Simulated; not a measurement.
# A substitution in LaSi

All numbers are results of r²SCAN, scalar-relativistic (spin polarisation where moments were expected) in a plane-wave PAW code at 500 eV, Gaussian smearing of 0.05 eV, not measurements.

LaSi was relaxed to zero pressure in the FeB-type structure.

Symmetry: Pnma, No. 62, orthorhombic system. The conventional cell has a = 8.494 Å, b = 4.010 Å, c = 6.074 Å, α = 90.00°, β = 90.00°, γ = 90.00°. La (site symmetry m) is surrounded by 7 Si at 3.16 to 3.31 Å. Around Si (site symmetry m) lie 2 Si at 2.51 Å. Neighbours are those within 15 % of a site's shortest distance, so a longer bond may be listed from one end only.

Results for LaSi: a (Å) 8.494, b (Å) 4.010, c (Å) 6.074, V (Å³/atom) 25.86, shortest unlike bond (Å) 3.16, gap (eV) metal, largest moment (μB) 0.00, moments none (spin off), B0 (GPa) 71, E_f (eV/atom) -0.79.

Task: All La is replaced by Gd and the cell relaxed again in the same space group. What comes out?

Result: GdSi: a (Å) 7.953, b (Å) 3.889, c (Å) 5.757, V (Å³/atom) 22.26, shortest unlike bond (Å) 2.99, gap (eV) metal, largest moment (μB) 7.23, moments parallel, B0 (GPa) 87, E_f (eV/atom) -0.84.

The volume changes by −13.9 %, or −4.9 % in mean length, and the shortest unlike bond by -0.17 Å. The bulk modulus goes from 70.9 to 86.7 GPa. From La to Gd the volume falls from 25.86 to 22.26 Å³/atom, 0.70 % in length per added proton. This is the lanthanide contraction: the added 4f electrons screen the growing nuclear charge poorly, so the outer shells shrink.

The magnetic order is the one that the runs kept or chose among a few; it needn't be the lowest. Without a U the 4f levels of Gd lie too near the Fermi level. Spin–orbit coupling is left out, which matters for the heaviest elements here. The PAW datasets are PBE ones. E_f is the formation energy from the elements run alike, at 0 K, without zero-point energy; it is good to about 0.01 eV/atom as a calculation, less where an element has an open f shell.

All runs used the PAW datasets of the set soft_2.

Cost: 12 of the runs behind this (inputs of 8 atoms) took 15 s to 3.4 min of wall time each (median 73 s), on 4 threads of AMD EPYC 9R45 (Zen 5) or Intel Xeon 6975P-C (Granite Rapids). For example: r2SCAN single point, 31 s; r2SCAN fixed-volume relaxation (10 runs), 15 s to 3.4 min each. Launch command: `dft run input.yaml --threads 4 --pin off --max-ram 8192MiB --backend cpu --events-out ev --progress --plain --runs-dir out`. Each time covers all that its run computed. The hosts were shared, and the program was a development build.
